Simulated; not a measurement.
## Structure search for Cd₃HgO₄

Computed with DFT PBE, scalar-relativistic, plane waves, PAW. All cells share a 420 eV cutoff and Γ-centred k meshes spaced at most about 0.3 Å⁻¹ (about 0.25 or finer for metals, 2π included). No spin polarisation.

The zero of energy is the elements' standard structures at the same level (O₂ as a molecule); no fitted shifts are applied. The references include crystalline Hg.

All energies are static (0 K, no zero-point motion). Larger cells and other orderings weren't all tried, so the list isn't exhaustive. The k mesh leaves some 4 meV/atom of noise in the energy of each metallic cell. Spin–orbit coupling, which can matter for Hg, is left out.

Invented guesses were relaxed alike, and ends that match in structure were merged. ΔE counts from the first row. Coordination counts O atoms around Cd and Hg (those within 1.25 times the shortest such distance or 1.15 times the sum of covalent radii, 1.27 where that leaves under three; a plus sign parts nearer from farther groups; the shortest distance is added where it exceeds 1.18 times the sum of covalent radii). The ends were matched against large subsets of the Crystallography Open Database and the Materials Project, so a missing match doesn't prove that a structure is unreported.

```tsv
#	reached from	type and space group	atoms	Å³/atom	coordination	ΔE (meV/atom)	gap on mesh (eV)	in databases
1	Cd and Hg ordered on rock salt sites	Cmmm (No. 65)	8	14.2	Cd 6, Hg 2+4	0	0.00	no match
2	Cd and Hg ordered on rock salt sites	I4/mmm (No. 139)	8	13.9	Cd 6, Hg 6 from 2.4 Å	1	0.00	no match
3	Cd and Hg ordered on rock salt sites	Pm-3m (No. 221)	8	13.9	Cd 6, Hg 6 from 2.4 Å	4	0.00	no match
4	Cd and Hg ordered on rock salt sites	Pmmm (No. 47)	8	13.9	Cd 6, Hg 6 from 2.4 Å	5	0.00	no match
5	Cd and Hg ordered on rock salt sites	P4/mmm (No. 123)	8	13.9	Cd 6, Hg 6 from 2.4 Å	5	0.00	no match
```

The first two are tied within the noise. The first: Space group Cmmm (No. 65), orthorhombic, a = 7.131 Å, b = 9.158 Å, c = 3.469 Å. Cd on a site of symmetry 2/m is surrounded by 2 O at 2.30 Å and 4 O at 2.49 Å; around Cd on a site of symmetry mmm lie 6 O at 2.32–2.43 Å; Hg has 2 O at 2.15 Å and 4 O at 2.67 Å; O on a site of symmetry 2mm is surrounded by 4 Cd at 2.30–2.32 Å and 2 Hg at 2.67 Å; O on a site of symmetry m2m has 1 Hg at 2.15 Å and 5 Cd at 2.43–2.49 Å. Its energy over the elements is −0.79 eV/atom. Whether it is stable depends on the other phases of the system, which aren't compared here. An observed structure of this formula, if there is one, may be missing.

```
Cd Hg O
1.0
     3.56553   -4.57920    0.00000
     3.56553    4.57920    0.00000
     0.00000    0.00000    3.46856
Cd Hg O
3 1 4
Direct
  0.00000 0.50000 0.00000
  0.00000 0.00000 0.50000
  0.50000 0.00000 0.00000
  0.50000 0.50000 0.50000
  0.78488 0.78488 0.00000
  0.73512 0.26488 0.50000
  0.26488 0.73512 0.50000
  0.21512 0.21512 0.00000
```

The second: Space group I4/mmm (No. 139), tetragonal, a = 4.775 Å, c = 9.761 Å. Cd on a site of symmetry -4m2 is surrounded by 6 O at 2.39–2.44 Å; Cd on a site of symmetry 4/mmm is surrounded by 6 O at 2.34–2.39 Å; around Hg lie 4 O at 2.39 Å and 2 O at 2.54 Å; O on a site of symmetry mmm has 2 Hg at 2.39 Å and 4 Cd at 2.39–2.44 Å; 1 more site not described. Counting O atoms around Cd and Hg, the first has Cd 6, Hg 2+4 and the second has Cd 6, Hg 6 from 2.4 Å. Cells relaxed within their symmetry can be saddle points.
